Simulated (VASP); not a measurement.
Cu2Te:

```
Te Cu
1.0
     0.00000    3.04916    3.04916
     3.04916    0.00000    3.04916
     3.04916    3.04916    0.00000
Te Cu
1 2
Direct
  0.00000 0.00000 0.00000
  0.25000 0.25000 0.25000
  0.75000 0.75000 0.75000
```

The cell comes from a database or a generator and needn't be the stable form of this composition.

The cell isn't the ideal one: cell and atoms relaxed from a first guess.

```yaml
Program: VASP 6.6.1
Task: relaxation of cell and atoms
Functional: PBE
Potentials_or_basis: VASP PAW PBE potentials, release 64 (Te, Cu)
Cutoff: 600 eV
k_mesh: 9 × 9 × 9
Occupations: fermi-dirac, width 0.08 eV
Spin: no spin polarisation
```

At the start: pressure 3.0 GPa; volume 18.90 Å³/atom.

Q: How do energy, volume and symmetry change on relaxing?

A: Over 5 steps the energy falls by 6.7 meV/atom and the volume is 19.64 Å³/atom (+3.9 %); space group Fm-3m (No. 225, to 0.05 Å).

The path:
```csv
step,energy change (eV),largest force (eV/Å),pressure (GPa),volume (Å³)
1,0.0000,0.0000,3.03,56.70
2,-0.0183,0.0000,-0.79,59.68
3,-0.0202,0.0000,-0.06,58.95
4,-0.0202,0.0000,0.13,58.90
5,-0.0202,0.0000,-0.01,58.91
```

Final structure:
```cif
data_structure
_symmetry_space_group_name_H-M 'P 1'
_symmetry_Int_Tables_number 1
_cell_length_a 4.3674
_cell_length_b 4.3674
_cell_length_c 4.3674
_cell_angle_alpha 60.000
_cell_angle_beta 60.000
_cell_angle_gamma 60.000
_cell_volume 58.91
loop_
_atom_site_label
_atom_site_type_symbol
_atom_site_fract_x
_atom_site_fract_y
_atom_site_fract_z
_atom_site_occupancy
Te1 Te 0.00000 0.00000 0.00000 1
Cu1 Cu 0.25000 0.25000 0.25000 1
Cu2 Cu 0.75000 0.75000 0.75000 1
```

The PBE cell relaxation behind this (3 atoms in its input) took 2.9 min of wall time on one MPI rank of Intel Xeon Platinum 8488C (Sapphire Rapids). Command: `mpirun -np 1 vasp_std > vasp.out`. The host was shared, so the time is rough.
